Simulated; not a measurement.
**What a trial cell of BeCd₃Te₄ relaxes into**

Computed with DFT PBE, scalar-relativistic, plane waves, PAW. Cutoff 420 eV, Gaussian smearing, Γ-centred meshes. Cell and atoms relax first on a coarse mesh, the cell is then made exact in the group found at 0.06 to 0.08 Å, and last on a converged mesh; the steps can't lower the symmetry of their start. No spin polarisation.

The guess for BeCd₃Te₄ was proposed by analogy with related compounds (Pmn2_1, No. 31). Its size is a guess.

```cif
data_structure
_symmetry_space_group_name_H-M 'Pmn2_1'
_symmetry_Int_Tables_number 31
_cell_length_a 8.6900
_cell_length_b 7.5300
_cell_length_c 7.1000
_cell_angle_alpha 90.000
_cell_angle_beta 90.000
_cell_angle_gamma 90.000
_cell_volume 464.59
loop_
_atom_site_label
_atom_site_type_symbol
_atom_site_symmetry_multiplicity
_atom_site_Wyckoff_symbol
_atom_site_fract_x
_atom_site_fract_y
_atom_site_fract_z
_atom_site_occupancy
Be1 Be 2 a 0.50000 0.17000 0.50000 1
Cd1 Cd 4 b 0.75000 0.33000 0.00000 1
Cd2 Cd 2 a 0.00000 0.16000 0.50000 1
Te1 Te 2 a 0.00000 0.17000 0.88000 1
Te2 Te 2 a 0.50000 0.17000 0.86000 1
Te3 Te 4 b 0.25000 0.33000 0.37500 1
```

The zero of energy is the elements' standard structures at the same level; no fitted shifts are applied.

Task: Which structure results?

Result: The symmetry stays Pmn2_1 (No. 31). The volume per atom grows by 11.0 %, from 29.0 to 32.2 Å³. The shortest distance goes from 2.56 Å (Be–Te) to 2.46 Å (Be–Te). Conventional cell: a = 8.978 Å, b = 7.771 Å, c = 7.394 Å. Be has 4 Te at 2.46–2.48 Å; around Cd on a site of symmetry 1 lie 4 Te at 2.85–2.86 Å; Cd on a site of symmetry m has 4 Te at 2.85–2.89 Å; Te on a site of symmetry m has 1 Be at 2.46 Å and 3 Cd at 2.85–2.87 Å; Te on a second site of symmetry m is surrounded by 1 Be at 2.47 Å and 3 Cd at 2.85 Å; 1 more site not described.

```
Be Cd Te
1.0
     8.97812    0.00000    0.00000
     0.00000    7.77112    0.00000
     0.00000    0.00000    7.39420
Be Cd Te
2 6 8
Direct
  0.50000 0.17138 0.49716
  0.00000 0.82862 0.99716
  0.75214 0.32922 0.00144
  0.24786 0.32922 0.00144
  0.00000 0.15356 0.49861
  0.25214 0.67078 0.50144
  0.74786 0.67078 0.50144
  0.50000 0.84644 0.99861
  0.00000 0.12729 0.88548
  0.50000 0.17722 0.83153
  0.27339 0.31965 0.38717
  0.72661 0.31965 0.38717
  0.50000 0.87271 0.38548
  0.00000 0.82278 0.33153
  0.77339 0.68035 0.88717
  0.22661 0.68035 0.88717
```

Task: Give its energy and gap.

Result:

* Formation energy: −0.419 eV/atom
* Gap on the 4×4×4 mesh of the 16-atom cell: 1.08 eV

A negative formation energy is needed for stability but isn't enough: competing phases decide.

The last run used Gaussian smearing of 0.02 eV. These runs have no spin–orbit coupling, which can matter for Te. Kohn–Sham gaps at this level usually fall short of measured ones. The missing spin–orbit coupling can work the other way here. The reference form of Te is held partly by dispersion forces, which this level lacks. A later test with randomly moved atoms came back to the same energy, though modes that don't fit the test's cell weren't probed.

Of two of the runs behind this (PBE cell relaxation; inputs of 16 atoms), the shorter took 2.4 min of wall time and the longer 4.7 min, on 1 to 4 threads of Intel Xeon Platinum 8259CL (Skylake/Cascade Lake). Launch command of the longer: `dft run input.yaml --threads 1 --pin off --max-ram 2560MiB --backend cpu --events-out ev --progress --plain --runs-dir out`. The hosts were shared, so the times are rough. The program was a development build.
